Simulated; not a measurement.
Here is a calculation.

Contents of input.yaml:

```yaml
crystal:
  lattice:
    - [3.24761133, 0.0, 0.0]
    - [0.0, 3.24761133, 0.0]
    - [0.0, 0.0, 3.24761133]
  atoms:
    - { symbol: Ti, position: [0.0, 0.0, 0.0] }
    - { symbol: S, position: [0.5, 0.5, 0.5] }
hamiltonian:
  xc: lda
  pseudopotentials: { kind: paw }
kpoints:
  mp_grid: { grid: [6, 6, 6] }
scf:
  occupations: { method: fermi_dirac, width: 0.05 }
phonons:
  method: dfpt
```

Potentials or basis: built-in PAW.

The run is started by

```console
$ dft run input.yaml --threads 2 --pin off --max-ram 5632MiB --backend cpu --events-out ev --progress --plain --runs-dir out
```

Question: Estimate the highest phonon frequency at Γ.

Answer: 0 cm⁻¹.

Question: Predict the most unstable mode.

Answer: 127i cm⁻¹.

Question: What does it give for the band gap on the k mesh?

Answer: None (metal or under the smearing width).

Phonon frequencies in cm⁻¹ (negative: imaginary):
| q point | frequencies |
| --- | --- |
| (0.000, 0.000, 0.000) | -127 -127 -127 0 0 0 |

Caveat: some modes are imaginary.

Timing: the LDA phonon run behind this took 8.2 s of wall time on 2 threads of AMD EPYC (Zen 3), with a peak memory of 0.39 GiB. The host was shared, and the program was a development build.
